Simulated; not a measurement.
A generator proposed this cell of GaN.

```
Ga N
1.0
     2.95126    0.00000    0.00000
    -1.47563    2.55586    0.00000
     0.00000    0.00000    6.63398
Ga N
3 3
Direct
  0.00000 0.50000 0.33333
  0.50000 0.00000 0.00000
  0.50000 0.50000 0.66667
  0.50000 0.50000 0.16667
  0.00000 0.50000 0.83333
  0.50000 0.00000 0.50000
```

Method: DFT PBE, scalar-relativistic, plane waves, PAW. Cutoff 420 eV; k points 6×6×4 on the computed 6-atom cell (Γ-centred); Gaussian smearing, width 0.10 eV; no spin polarisation.

Formation energies are uncorrected and refer to the elements' standard structures at the same level (N₂ as a molecule).

Q: Estimate its pressure, forces and energy as it stands.

A: The pressure is 83.5 GPa (the mean over three directions, positive in compression), the largest force is 0.00 eV/Å (symmetry fixes the atoms), and the energy is +0.45 eV/atom against the elements. The shortest distance is 1.84 Å.

Q: How much does it gain on relaxing, and where does it end?

A: Relaxing gains about 0.52 eV/atom in 12 ionic steps and ends at −0.070 eV/atom on the finer mesh. The symmetry stays P6_422 (No. 181). The volume per atom grows by 28.9 %, from 8.3 to 10.7 Å³. The shortest distance goes from 1.84 Å (Ga–N) to 2.01 Å (Ga–N). Conventional cell: a = 3.164 Å, c = 7.439 Å. Ga has 4 N at 2.01 Å; N is surrounded by 4 Ga at 2.01 Å.

The last run used a 12×12×4 mesh (in the run's order of axes) for its 6-atom cell and Gaussian smearing of 0.02 eV. The relaxation can't lower the symmetry of the start. Symmetry constrained the relaxation, so the result can be a saddle point.

Wall time of the runs with 6 atoms in the input, where recorded: PBE single point, 3.3 s; PBE cell relaxation (2 runs), 36 to 48 s each. They ran on one thread of Arm Neoverse V1. Launch command: `dft run input.yaml --threads 1 --pin off --max-ram 2560MiB --backend cpu --events-out ev --progress --plain --runs-dir out`. Each time covers all that its run computed. The hosts were shared, so the times are rough. The program was a development build.
